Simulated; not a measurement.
Input

```yaml
crystal:
  lattice:
    - [0.0, 3.9070873034, 3.9070873034]
    - [3.9070873034, 0.0, 3.9070873034]
    - [3.9070873034, 3.9070873034, 0.0]
  atoms:
    - { symbol: Lu, position: [0.125, 0.125, 0.125] }
    - { symbol: Lu, position: [0.875, 0.875, 0.875] }
hamiltonian:
  xc: blyp
  pseudopotentials:
    kind: paw
    paw:
      Lu: "pseudopotentials/Lu.paw"
basis:
  ecutwfc: 420
  fft_grid_basis: typed
kpoints:
  mp_grid: { grid: [8, 8, 8], shift: [0, 0, 0] }
magnetization:
  spin_polarized: false
scf:
  occupations: { method: fermi_dirac, width: 0.1 }
  lower_state_search: "off"
output:
  stress: true
```

Output

```
band count auto-derived: 31 (N_el = 50.0; filled up to band 25; 30 by the electrons, moments and atoms)
Engine: dft, x86_64-unknown-linux-gnu
Pseudopotentials: kind: paw
Pseudopotential: Lu, paw, valence charge 25, recommended cutoff 420 eV (normal) 
Functional definition: BLYP
  parameter beta = 0.0042
  parameter a = 0.04918
  parameter b = 0.132
  parameter c = 0.2533
  parameter d = 0.349
  exchange = b88_x(beta = beta)
  correlation = lyp_c(a = a, b = b, c = c, d = d)
Crystal: 2 atoms, lattice volume = 119.286 Å³
Basis set: ecut = 420 eV, 2277 PW (Γ), exchange–correlation on 80×80×80 points (8 copies of the dense FFT grid, shifted against one another)
Bands: 31, of which v1, the nominal top of the filled ones, is band 25 counted from 1 (24 counted from 0)
Symmetry: 48 space group operations
Space group: Fd-3m (ITA 227), of the structure as read, at distance tolerance 4.9e-5 Å
k-points: 29 of 512
Non-local potential: Lu, projectors of the file, l = 0: 3, l = 1: 2, l = 2: 2, l = 3: 3
PAW form: soft (Blöchl's): semilocal exchange-correlation on the pseudo side does not see the compensation charge
PAW frozen core: Lu, regenerated for the run's functional, and the local potential with it (the file was generated under x = pbe(κ = 0.804, μ = 0.2195149727645171), c = pbe(β = 0.06672455060314922))
PAW one-centre angular grid: Lu, 590 points (default); XC on 64 Gauss nodes
Initial density: superposition of atomic densities (neutral atoms: chi_scale 0, normalization atom), corrected by the library's trained network
Initial wavefunctions: pseudopotential atomic-orbital guess
Functional: x = b88, c = lyp
SCF iter   1: F=—  HF=-29508.702730 eV  |F-HF|=—  |Δ(HF+E_count)|=         —  Δρ=9.10e-3  dr2=2.78e-1  ethr=1.77e-3  ⟨swp⟩=5.1  Hψ=3782  notcnv=0
SCF iter   2: F=—  HF=-29508.587383 eV  |F-HF|=—  |Δ(HF+E_count)|=   1.15e-1  Δρ=3.14e-3  dr2=3.22e-2  ethr=5.57e-4  ⟨swp⟩=2.7  Hψ=1532  notcnv=0
SCF iter   3: F=—  HF=-29508.645717 eV  |F-HF|=—  |Δ(HF+E_count)|=   5.83e-2  Δρ=4.23e-3  dr2=1.71e-2  ethr=6.44e-5  ⟨swp⟩=3.0  Hψ=2296  notcnv=0  recentre
SCF iter   4: F=—  HF=-29508.606448 eV  |F-HF|=—  |Δ(HF+E_count)|=   3.93e-2  Δρ=1.17e-3  dr2=1.25e-3  ethr=3.41e-5  ⟨swp⟩=3.0  Hψ=2441  notcnv=0
SCF iter   5: F=—  HF=-29508.620436 eV  |F-HF|=—  |Δ(HF+E_count)|=   1.40e-2  Δρ=3.55e-4  dr2=2.06e-4  ethr=2.50e-6  ⟨swp⟩=2.7  Hψ=1821  notcnv=0
SCF iter   6: F=—  HF=-29508.621496 eV  |F-HF|=—  |Δ(HF+E_count)|=   1.06e-3  Δρ=1.05e-4  dr2=1.05e-5  ethr=4.12e-7  ⟨swp⟩=2.1  Hψ=1649  notcnv=0
SCF iter   7: F=—  HF=-29508.621502 eV  |F-HF|=—  |Δ(HF+E_count)|=   6.20e-6  Δρ=4.18e-5  dr2=1.02e-6  ethr=2.11e-8  ⟨swp⟩=3.0  Hψ=2343  notcnv=0
SCF iter   8: F=—  HF=-29508.621500 eV  |F-HF|=—  |Δ(HF+E_count)|=   1.42e-6  Δρ=9.92e-6  dr2=7.48e-8  ethr=2.00e-10  ⟨swp⟩=5.5  Hψ=6177  notcnv=0
SCF iter   9: F=-29508.621500 eV  HF=-29508.621500 eV  |F-HF|=1.46e-8  |Δ(HF+E_count)|=   6.96e-8  Δρ=1.94e-6  dr2=2.53e-9  ethr=1.50e-10  ⟨swp⟩=6.2  Hψ=4602  notcnv=0
SCF 1 converged in 9 iterations: F = -29508.621500 eV  dr2 = 2.53e-9
SCF converged after 9 iterations
Free energy (F): -29508.621500 eV
Harris-Foulkes:  -29508.621500 eV  (|F-HF|=1.46e-8)
Internal energy: -29508.415268 eV  (E = F + TS)
E sigma→0 (E₀):  -29508.518384 eV
Entropy (-TS):   -0.206232 eV (-103.116 meV/atom)
Fermi energy:    5.805561 eV
--- Per-component energies (eV) ---
  E_band       = -455.988116
  E_kinetic    = 823.839055
  E_local      = -17459.837494  (includes V_loc(G=0)·N_el)
  E_nonlocal   = 1150.582206
  E_hartree    = 7408.785099
  E_xc         = -423.623020
  E_vxc        = -498.758107  (∫ρ·V_xc dr)
  E_paw        = -14804.122473  (= ΣΔE_a)
  E_vpaw       = 710.615178  (= ΣTr[D̂ρ^β])
  E_aug_tail   = 0.000063  (compensation charges beyond the density's cutoff)
  E_ewald      = -6204.108719
  E_core_change = 0.070015  (= ΣΔE_core)
  E_smearing   = -0.206232  (= −TS)
  E_closure    = 0.000000  (closes the sum)
  Σ components = -29508.621500   (vs F -29508.621500, Δ=0.00e0)
--- Stress (GPa, compression-positive) ---
       -0.762402       0.000000       0.000000
        0.000000      -0.762402      -0.000000
       -0.000000       0.000000      -0.762402
  P = ⅓ Tr σ = -0.7624 GPa (-7.624 kbar)
```

The BLYP equation of state behind this (2 atoms in its input) took 2.7 s of wall time on 2 threads of Intel Xeon 6975P-C (Granite Rapids). The host was shared, so the time is rough. The program was a development build.
